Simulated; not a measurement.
A crystal relaxed with r2SCAN has space group P-4m2 (No. 115) and a = 3.514 Å, c = 10.178 Å.

```tsv
atom	site	x	y	z
B	2e	0.0000	0.0000	0.7690
As	2g	0.0000	0.5000	0.8847
B	1b	0.5000	0.5000	0.0000
As	2g	0.0000	0.5000	0.3450
Xx	1c	0.5000	0.5000	0.5000
```

With r2SCAN the valence top lies at Γ and the conduction bottom at Γ–Z (0.79 of the way from Γ), 0.72 eV higher; the smallest vertical gap, at Γ, is 0.78 eV. HSE06 gives an indirect gap of 1.17 eV, from Γ to Γ–Z (0.79 of the way from Γ); the least direct gap is 1.23 eV at Γ. A second conduction valley, at M, lies only 40 meV higher, so their order isn't settled. PBE gives an indirect gap of 0.50 eV, from Γ to Γ–Z (0.80 of the way from Γ); the least direct gap is 0.55 eV at Γ. Meshes: r2SCAN 8×8×4, HSE06 4×4×2, PBE 8×8×4. r2SCAN's ε∞ is 10.2 along x and y, 10.5 along z.

**Question.** Which element is Xx?
A. Ga
B. Tl
C. In
D. Al

**Answer.** A. Xx is Ga: an ordered 8-atom cell of GaB₃As₄ on the zincblende lattice (P-4m2). Around B lie 4 As at 2.11–2.12 Å; around As lie 4 B at 2.11–2.12 Å; around B lie 4 As at 2.11 Å; around As lie 2 B at 2.11 Å and 2 Ga at 2.36 Å; around Ga lie 4 As at 2.36 Å.

Spin-unpolarised throughout. Whether this structure exists isn't addressed.

Spin-orbit coupling is left out.

Where an edge lies off the special points, it is a point of the mesh or the k point where a search put PBE's edge or least direct gap, reused for the other functionals, whose own edges may lie a little apart; PBE's own value is read along its path and can be a few hundredths of an eV high.

The meshes of the hybrids are coarse, so their gaps aren't converged to the digits shown.

Timing: 7 timed runs behind this (inputs of 8 atoms) took 11 s to 2.2 min of wall time each (median 26 s), on 4 threads of Arm Neoverse V2. Of these: PBE band structure, 11 s; r2SCAN single point, 15 s; r2SCAN relaxation, 23 s; PBE relaxation, 26 s; HSE06 single point, 67 s. Launch command: `dft run input.yaml --threads 4 --pin off --max-ram 6451MiB --backend cpu --events-out ev --progress --plain --runs-dir out`. This isn't a like-for-like benchmark. The hosts were shared with other jobs. The program was a development build.
